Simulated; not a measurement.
# Ta₂Ge₅Mo: a bulk modulus from differences

The structure comes from a proposed guess, relaxed at this level; another structure or a mixture of phases may lie lower.

These are results of DFT PBE, scalar-relativistic, plane waves, PAW, not measurements. Plane waves to 420 eV, a 10×10×4 mesh through Γ for the 8-atom cell and 0.10 eV Gaussian smearing; no spin polarisation.

```cif
data_structure
_symmetry_space_group_name_H-M 'P4/mmm'
_symmetry_Int_Tables_number 123
_cell_length_a 3.3500
_cell_length_b 3.3500
_cell_length_c 11.5418
_cell_angle_alpha 90.000
_cell_angle_beta 90.000
_cell_angle_gamma 90.000
_cell_volume 129.53
loop_
_atom_site_label
_atom_site_type_symbol
_atom_site_symmetry_multiplicity
_atom_site_Wyckoff_symbol
_atom_site_fract_x
_atom_site_fract_y
_atom_site_fract_z
_atom_site_occupancy
Ta1 Ta 2 h 0.50000 0.50000 0.36871 1
Ge1 Ge 2 g 0.00000 0.00000 0.24568 1
Ge2 Ge 2 h 0.50000 0.50000 0.88306 1
Ge3 Ge 1 b 0.00000 0.00000 0.50000 1
Mo1 Mo 1 a 0.00000 0.00000 0.00000 1
```

The cell was set to several volumes, with shape and atoms relaxed at each where symmetry leaves them free. Pressure is positive in compression, and energies count from the lowest row. No row has a gap on its mesh.

```tsv
row	V (Å³/atom)	P (GPa)	ΔE (meV/atom)
1	14.248	26.28	141.2
2	14.734	?	?
3	15.219	10.92	31.3
4	15.705	5.01	7.4
5	16.191	0.02	0.0
6	16.677	-4.16	6.4
7	17.162	-7.65	24.4
8	17.810	-11.39	63.3
```

Question: Find B = −V·ΔP/ΔV from rows 4 and 6 and from rows 1 and 3, and from the two its slope B′ and its value B0 at zero pressure.

Answer: Rows 4 and 6 give −(15.705 + 16.677)/2 × (-4.16 − (5.01))/(16.677 − 15.705) = 152.7 GPa at a mean pressure of 0.42 GPa. Rows 1 and 3 give −(14.248 + 15.219)/2 × (10.92 − (26.28))/(15.219 − 14.248) = 233.1 GPa at a mean pressure of 18.60 GPa. So B′ = (233.1 − 152.7)/(18.60 − (0.42)) = 4.42 and B0 = 152.7 − 4.42 × (0.42) = 150.8 GPa. A third-order Birch–Murnaghan fit to all the energies gives B0 = 151.1 GPa and B′ = 4.8.

Question: Estimate the pressure and energy of row 2.

Answer: From row 5, V0 = 16.191 × (1 + (0.02)/150.8) = 16.193 Å³/atom. Murnaghan's form P = (B0/B′)·[(V0/V)^B′ − 1] gives (150.8/4.42) × [(16.193/14.734)^4.42 − 1] = 17.67 GPa; the computed pressure is 17.95 GPa, so the estimate is off by -0.28 GPa. The work of compression from row 3, with the mean of the two pressures, gives ΔE = 31.3 + (17.67 + 10.92)/2 × (15.219 − 14.734)/160.2 × 1000 = 74.6 meV/atom (1 eV/Å³ = 160.2 GPa); the computed value is 74.6 meV/atom.

These runs have no spin–orbit coupling, which can matter for Ta. All volumes keep the k mesh of the relaxed cell. A later test with randomly moved atoms came back to the same energy, though modes that don't fit the test's cell weren't probed.

Wall time of the runs with 8 atoms in the input, where recorded: PBE cell relaxation (2 runs), 50 s to 2.9 min each; PBE fixed-volume relaxation (7 runs), 2.4 to 3 min each. They ran on one thread of Intel Xeon Platinum 8259CL (Skylake/Cascade Lake). Launch command: `dft run input.yaml --threads 1 --pin off --max-ram 2560MiB --backend cpu --events-out ev --progress --plain --runs-dir out`. The times give a sense of scale, and aren't a controlled comparison. The hosts were shared with other jobs. The program was a development build.
